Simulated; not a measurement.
# GaGeHCl: relaxation

The input file (plane waves):

```yaml
crystal:
  lattice:
    - [4.128797, 0.0, 0.0]
    - [-2.064399, 3.575645, 0.0]
    - [0.0, 0.0, 5.0587]
  atoms:
    - { symbol: Cl, position: [0.0, 0.0, 0.0] }
    - { symbol: H, position: [0.6667, 0.3333, 0.8759] }
    - { symbol: Ge, position: [0.3333, 0.6667, 0.4555] }
    - { symbol: Ga, position: [0.6667, 0.3333, 0.5423] }
  symmetry: { tolerance: 0.0003 }
kpoints:
  mp_grid: { grid: [5, 5, 4], shift: [0, 0, 0] }
magnetization:
  spin_polarized: false
scf:
  occupations: { method: gaussian, width: 0.0867 }
hamiltonian:
  pseudopotentials: { kind: paw }
  xc: r2scan
basis:
  ecutwfc: 500
  ecutrho_ratio: 6
output:
  forces: true
  stress: true
  eigenvalues: true
relax:
  max_steps: 40
  cell: {}
```

Launch command:

```bash
dft run input.yaml --threads 1 --pin off --max-ram 2560MiB --backend cpu --events-out ev --progress --plain --runs-dir out
```

Origin of the cell: a known structure type with other elements, at an estimated volume, so it need not be a known compound.

Output (shortened):

```
SCF iter   1: F=—  HF=-9191.252802 eV  Δρ=8.88e-3  dr2=1.00e-1  dr2_τ=5.12e-3
SCF iter   2: F=—  HF=-9191.274843 eV  Δρ=6.77e-3  dr2=4.70e-2  dr2_τ=3.61e-4  defer=6
SCF iter   3: F=—  HF=-9191.258094 eV  Δρ=3.44e-3  dr2=1.59e-2  dr2_τ=1.40e-4  defer=6
SCF iter   4: F=—  HF=-9191.256374 eV  Δρ=1.65e-3  dr2=4.70e-3  dr2_τ=3.29e-5  defer=6
SCF iter   5: F=—  HF=-9191.255707 eV  Δρ=7.59e-4  dr2=7.48e-4  dr2_τ=7.22e-6  defer=6
SCF iter   6: F=—  HF=-9191.255637 eV  Δρ=3.21e-4  dr2=1.09e-4  dr2_τ=1.03e-6  defer=6
SCF iter   7: F=—  HF=-9191.255653 eV  Δρ=1.62e-4  dr2=3.10e-5  dr2_τ=2.10e-7  defer=6
SCF iter   8: F=—  HF=-9191.255652 eV  Δρ=5.51e-5  dr2=3.67e-6  dr2_τ=4.08e-8  defer=6
SCF iter   9: F=—  HF=-9191.255652 eV  Δρ=2.06e-5  dr2=4.82e-7  dr2_τ=6.87e-9  defer=6
SCF iter  10: F=—  HF=-9191.255652 eV  Δρ=1.46e-5  dr2=1.76e-7  dr2_τ=3.07e-9  defer=6
SCF iter  11: F=-9191.255652 eV  HF=-9191.255652 eV  Δρ=1.04e-5  dr2=9.07e-8  dr2_τ=1.55e-9
relax step   1: F+E_penalty+E_count = -9191.255652 eV  Δ(F+E_penalty+E_count) = +0.000e0 eV  max|allowed force component| = 9.137e-1 eV/Å  Δτ_max = 0.0000 Å  P = +0.969 GPa  Ω = 74.682 Å³  (1 […]
relax step   2: F+E_penalty+E_count = -9191.441193 eV  Δ(F+E_penalty+E_count) = -1.855e-1 eV  max|allowed force component| = 7.225e-1 eV/Å  Δτ_max = 0.1978 Å  P = +0.763 GPa  Ω = 75.281 Å³  e […]
relax step   3: F+E_penalty+E_count = -9191.590928 eV  Δ(F+E_penalty+E_count) = -1.497e-1 eV  max|allowed force component| = 3.211e-1 eV/Å  Δτ_max = 0.1412 Å  P = -0.403 GPa  Ω = 77.564 Å³  e […]
relax step   4: F+E_penalty+E_count = -9191.661455 eV  Δ(F+E_penalty+E_count) = -7.053e-2 eV  max|allowed force component| = 1.072e0 eV/Å  Δτ_max = 0.1939 Å  P = -0.056 GPa  Ω = 78.106 Å³  en […]
relax step   5: F+E_penalty+E_count = -9191.748812 eV  Δ(F+E_penalty+E_count) = -8.736e-2 eV  max|allowed force component| = 8.948e-1 eV/Å  Δτ_max = 0.0338 Å  P = -1.654 GPa  Ω = 80.207 Å³  e […]
[… 9 lines left out …]
relax step  15: F+E_penalty+E_count = -9192.197789 eV  Δ(F+E_penalty+E_count) = -1.098e-2 eV  max|allowed force component| = 9.455e-3 eV/Å  Δτ_max = 0.0320 Å  P = +0.278 GPa  Ω = 78.237 Å³  e […]
relax step  16: F+E_penalty+E_count = -9192.202939 eV  Δ(F+E_penalty+E_count) = -5.150e-3 eV  max|allowed force component| = 3.185e-2 eV/Å  Δτ_max = 0.0335 Å  P = +0.152 GPa  Ω = 79.588 Å³  e […]
relax step  17: F+E_penalty+E_count = -9192.203337 eV  Δ(F+E_penalty+E_count) = -3.988e-4 eV  max|allowed force component| = 2.270e-2 eV/Å  Δτ_max = 0.0130 Å  P = +0.057 GPa  Ω = 80.249 Å³  e […]
relax step  18: F+E_penalty+E_count = -9192.203388 eV  Δ(F+E_penalty+E_count) = -5.085e-5 eV  max|allowed force component| = 5.478e-3 eV/Å  Δτ_max = 0.0073 Å  P = +0.003 GPa  Ω = 80.633 Å³  e […]
relax step  19: F+E_penalty+E_count = -9192.204543 eV  Δ(F+E_penalty+E_count) = -1.154e-3 eV  max|allowed force component| = 6.037e-3 eV/Å  Δτ_max = 0.0000 Å  P = +0.005 GPa  Ω = 80.633 Å³  stress off target by 6.54e-3 GPa […]
SCF 19 converged in 7 iterations: F = -9192.204543 eV  dr2 = 1.72e-11
basis re-selected at this cell: Δ(F+E_penalty+E_count) = -1.154e-3 eV, ΔP = +0.002 GPa vs the last step (what re-selecting the basis moved, of the pressure what is left beyond the Pulay corre […]
SCF converged after 7 iterations
Free energy (F): -9192.204543 eV
Harris-Foulkes:  -9192.204543 eV  (|F-HF|=7.28e-12)
Internal energy: -9192.198948 eV  (E = F + TS)
E sigma→0 (E₀):  -9192.201745 eV
Entropy (-TS):   -0.005594 eV (-1.399 meV/atom)
Fermi energy:    5.029163 eV
--- Per-component energies (eV) ---
  E_band       = -332.802240
  E_kinetic    = 396.938654
  E_local      = -6050.335161  (includes V_loc(G=0)·N_el)
  E_nonlocal   = 871.010429
  E_hartree    = 2720.858770
  E_xc         = -243.135683
  E_vxc        = -272.871244  (∫ρ·V_xc dr)
  E_paw        = -4698.038307  (= ΣΔE_a)
  E_vpaw       = -734.053319  (= ΣTr[D̂ρ^β])
  E_aug_tail   = 0.000032  (compensation charges beyond the density's cutoff)
  E_vtau       = 14.790962  (kinetic-family band-sum trace: ∫τ·v_τ [+ j·A + Jᵃ·Aᵃ] dr)
  E_ewald      = -2187.622440
  E_core_change = -1.875242  (= ΣΔE_core)
  E_smearing   = -0.005594  (= −TS)
  Σ components = -9192.204543   (vs F -9192.204543, Δ=0.00e0)
--- Forces (eV/Å), atoms counted from 1 ---
  atom   1  Cl     0.000000     0.000000     0.000108
  atom   2  H     -0.000000     0.000000    -0.006038
  atom   3  Ge     0.000000    -0.000000     0.000762
  atom   4  Ga    -0.000000     0.000000     0.005162
  max |Σ_I F_I| component: 5.63e-6 eV/Å
--- Stress (GPa, compression-positive) ---
        0.006540       0.000000       0.000000
        0.000000       0.006540      -0.000000
        0.000000      -0.000000       0.001564
  P = ⅓ Tr σ = 0.0049 GPa (0.049 kbar)
--- Relaxed structure (17 steps of the walk, 16 accepted, 2 SCFs on fresh bases) ---
  F+E_penalty+E_count = -9192.204543 eV   max|allowed force component| = 6.037e-3 eV/Å   (the final SCF, on the basis selected at the relaxed cell)
  cell:  # Å, volume = 80.6333 Å³
    - [3.627536, 2.536e-7, -3.669e-17]
    - [-1.813768, 3.141538, 3.669e-17]
    - [-4.495e-17, 2.595e-17, 7.075553]
  atoms:
    - { symbol: Cl, position: [-1.731e-17, 3.435e-18, 0.131160] }
    - { symbol: H, position: [0.666667, 0.333333, 0.793410] }
    - { symbol: Ge, position: [0.333333, 0.666667, 0.374618] }
    - { symbol: Ga, position: [0.666667, 0.333333, 0.574512] }
```

Caveats: no moments, though an odd count or open d shells may carry them; the k mesh is coarse if the cell is a metal; the relaxation held the start's symmetry, so the end may be a saddle point.

The run took 100 s on 1 thread of AMD EPYC 9R45 96-Core Processor (Zen 5), with other jobs on the host, peak memory 0.75 GiB, from the program's own first density.
